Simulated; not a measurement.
This guess for Zr2Pb2O3 is about to be relaxed.

```cif
data_structure
_symmetry_space_group_name_H-M 'I2_13'
_symmetry_Int_Tables_number 199
_cell_length_a 7.7600
_cell_length_b 7.7600
_cell_length_c 7.7600
_cell_angle_alpha 90.000
_cell_angle_beta 90.000
_cell_angle_gamma 90.000
_cell_volume 467.29
loop_
_atom_site_label
_atom_site_type_symbol
_atom_site_symmetry_multiplicity
_atom_site_Wyckoff_symbol
_atom_site_fract_x
_atom_site_fract_y
_atom_site_fract_z
_atom_site_occupancy
Zr1 Zr 8 a 0.27000 0.27000 0.27000 1
Pb1 Pb 8 a 0.99000 0.49000 0.01000 1
O1 O 12 b 0.25000 0.00000 0.25000 1
```

Theory: DFT PBE, scalar-relativistic, plane waves, PAW. Cutoff 420 eV, Gaussian smearing, Γ-centred meshes. Cell and atoms relax first on a coarse mesh, the cell is then made exact in the group found at 0.06 to 0.08 Å, and last on a converged mesh; the steps can't lower the symmetry of their start. No spin polarisation.

A guess keeps its type if space group and coordination stay and the shape of the cell changes little (axis ratios within about 15 %, angles within 6°); the volume may change.

Problem. Does this structure survive the relaxation?

Solution. It doesn't keep its type. The symmetry stays I2_13 (No. 199). The volume per atom grows by 47.6 %, from 16.7 to 24.6 Å³. The shortest distance goes from 2.11 Å (Zr–O) to 1.95 Å (Zr–O). Counting neighbours within 15 % of an atom's shortest distance, the start has O 2, Pb 6, Zr 3 and the end O 2, Pb 7, Zr 3. In detail, at the end Zr has 3 O at 1.95 Å and 1 Pb at 3.22 Å; Pb has 1 Zr at 3.22 Å, 3 O at 3.33 Å and 3 Pb at 3.36 Å; around O lie 2 Zr at 1.95 Å, 4 O at 3.12 Å and 2 Pb at 3.33 Å.

```
CELL_PARAMETERS angstrom
-4.41745 4.41745 4.41745
4.41745 -4.41745 4.41745
4.41745 4.41745 -4.41745
ATOMIC_POSITIONS crystal
Zr 0.42960 0.42960 0.42960
Zr 0.07040 0.50000 0.00000
Zr 0.00000 0.07040 0.50000
Zr 0.50000 0.00000 0.07040
Pb 0.50000 0.00000 0.65011
Pb 0.65011 0.50000 0.00000
Pb 0.00000 0.65011 0.50000
Pb 0.84989 0.84989 0.84989
O 0.25000 0.50004 0.25004
O 0.50004 0.25004 0.25000
O 0.99996 0.24996 0.75000
O 0.75000 0.99996 0.24996
O 0.25004 0.25000 0.50004
O 0.24996 0.75000 0.99996
```

The last run used a 6×6×6 mesh for its 14-atom cell and Gaussian smearing of 0.10 eV. Spin–orbit coupling, which can matter for Pb, is left out. Symmetry constrained the relaxation, so the result can be a saddle point. Another cell of the same search, in P-3m1, lies 110 meV/atom lower, so this cell isn't the stable form at this level.

Wall times, where recorded: PBE single point (14 atoms), 2.5 min; PBE cell relaxation (3 runs, 7 to 14 atoms), 62 s to 6.7 min each. They ran on one thread of Intel Xeon at 2.5 GHz (Skylake/Cascade Lake). Launch command: `dft run input.yaml --threads 1 --pin off --max-ram 2560MiB --backend cpu --events-out ev --progress --plain --runs-dir out`. This isn't a like-for-like benchmark. The hosts were shared, so the times are rough. The program was a development build.
